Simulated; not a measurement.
Method: DFT PBE, scalar-relativistic, plane waves, PAW. All cells share a 420 eV cutoff and Γ-centred k meshes spaced about 0.3 Å⁻¹ or finer (0.25 for metals, 2π included). No spin polarisation.

This relaxed BaPt₄I cell comes from a structure search over trial cells.

Space group P-6m2 (No. 187). a = 5.974 Å, b = 5.974 Å, c = 4.287 Å, α = 90.00°, β = 90.00°, γ = 120.00°
```json
{"atom": "Ba", "site": "1a", "symmetry": "-6m2", "x": "0.0000", "y": "0.0000", "z": "0.0000"}
{"atom": "Pt", "site": "1e", "symmetry": "-6m2", "x": "0.6667", "y": "0.3333", "z": "0.0000"}
{"atom": "Pt", "site": "3k", "symmetry": "mm2", "x": "0.9840", "y": "0.4920", "z": "0.5000"}
{"atom": "I", "site": "1c", "symmetry": "-6m2", "x": "0.3333", "y": "0.6667", "z": "0.0000"}
```

Task: Is this structure dynamically stable?

Result: As far as tested, yes. The phonons on a 1×1×2 q mesh of the computed 6-atom cell show no imaginary mode. (Phonon run: 6×6×8 k mesh, Gaussian smearing of 0.10 eV.) The optical modes at Γ run from 35 to 192 cm⁻¹. Ba has 3 I at 3.45 Å, 3 Pt at 3.45 Å, 12 Pt at 3.68 Å and 2 Ba at 4.29 Å; around Pt on a site of symmetry -6m2 lie 6 Pt at 2.70 Å, 3 Ba at 3.45 Å and 3 I at 3.45 Å; around Pt on a site of symmetry mm2 lie 4 Pt at 2.70–2.84 Å, 2 I at 2.80 Å, 2 Pt at 3.13 Å and 4 Ba at 3.68 Å; around I lie 6 Pt at 2.80 Å, 3 Ba at 3.45 Å and 3 Pt at 3.45 Å. The phonon run warned that its eigensolver hadn't fully converged.

These runs have no spin–orbit coupling, which can matter for I and Pt. The cell is a metal run without spin; a magnetic state may lie lower. Phonons of metals hang on the k mesh and the smearing.

Wall times, where recorded: PBE cell relaxation (6 atoms), 2.3 min on one thread; PBE phonon run, 5 min on 3 threads. They ran on Arm Neoverse V2. Launch command of the longer: `dft run input.yaml --threads 3 --pin off --max-ram 7680MiB --backend cpu --events-out ev --progress --plain --runs-dir out`. Each time covers all that its run computed. The hosts were shared, and the program was a development build.
